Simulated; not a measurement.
**ZrS2: a single-point run**

Wanted: a converged single-point run for ZrS2, and a check of what comes out. The structure is shown as the input types it. The cell is built on a prototype (CdCl2 type) and needn't be the phase found in nature.

Computed with an electronic-structure code (density functional or hybrid calculation with the settings of its input, plane waves (as first typed), unless a step's input says otherwise).

5 further runs of the same task are left out: 1 for a known fault of the program, 4 that didn't finish.

## (1) Starting point

It takes space group R-3m (No. 166, trigonal). Conventional cell: a = 3.679 Å, b = 3.679 Å, c = 17.968 Å, α = 90.00°, β = 90.00°, γ = 120.00°. Zr (site symmetry -3m) is surrounded by 6 S at 2.57 Å. S (site symmetry 3m) has 3 Zr at 2.57 Å as nearest neighbours.

Structure file:

```
CELL_PARAMETERS angstrom
1.83946 1.06201 5.98935
-1.83946 1.06201 5.98935
0.00000 -2.12402 5.98935
ATOMIC_POSITIONS crystal
Zr 0.00000 0.00000 0.00000
S 0.25323 0.25323 0.25323
S 0.74677 0.74677 0.74677
```

## (2) The run

Input file input.yaml:

```yaml
crystal:
  lattice:
    - [1.8394582232, 1.0620117003, 5.9893517665]
    - [-1.8394582232, 1.0620117003, 5.9893517665]
    - [0.0, -2.1240234006, 5.9893517665]
  atoms:
    - { symbol: Zr, position: [0.0, 0.0, 0.0] }
    - { symbol: S, position: [0.2532313291, 0.2532313291, 0.2532313291] }
    - { symbol: S, position: [0.7467686709, 0.7467686709, 0.7467686709] }
kpoints:
  mp_grid: { grid: [6, 6, 6] }
hamiltonian:
  xc: pbe
scf:
  occupations: { method: fixed }
  n_extra_bands: 4
  max_iter: 72
output:
  forces: true
  stress: true
  eigenvalues: true
basis:
  ecutwfc: 40
```

On the command line:

```sh
$ dft run input.yaml --threads 4 --pin off --max-ram 3686MiB --backend cpu --events-out ev --progress --plain --runs-dir out
```

What happens when this is run?

The program finished normally, with warnings (band overlap at count, cutoff below recommended, metallic iterate). It gives a pressure of -32 GPa, which is large.

Look at the input: basis.ecutwfc is 40. The cutoff lies far under what these potentials need. The potentials' recommended cutoff is 420 eV.

To check: delete basis.ecutwfc (the default then holds).

Cost: of two timed runs behind this (inputs of 3 atoms), the shorter took 0.66 s of wall time and the longer 1.5 s, on 4 threads (processor not recorded). Among them: PBE single point, 1.5 s. The program was a development build.
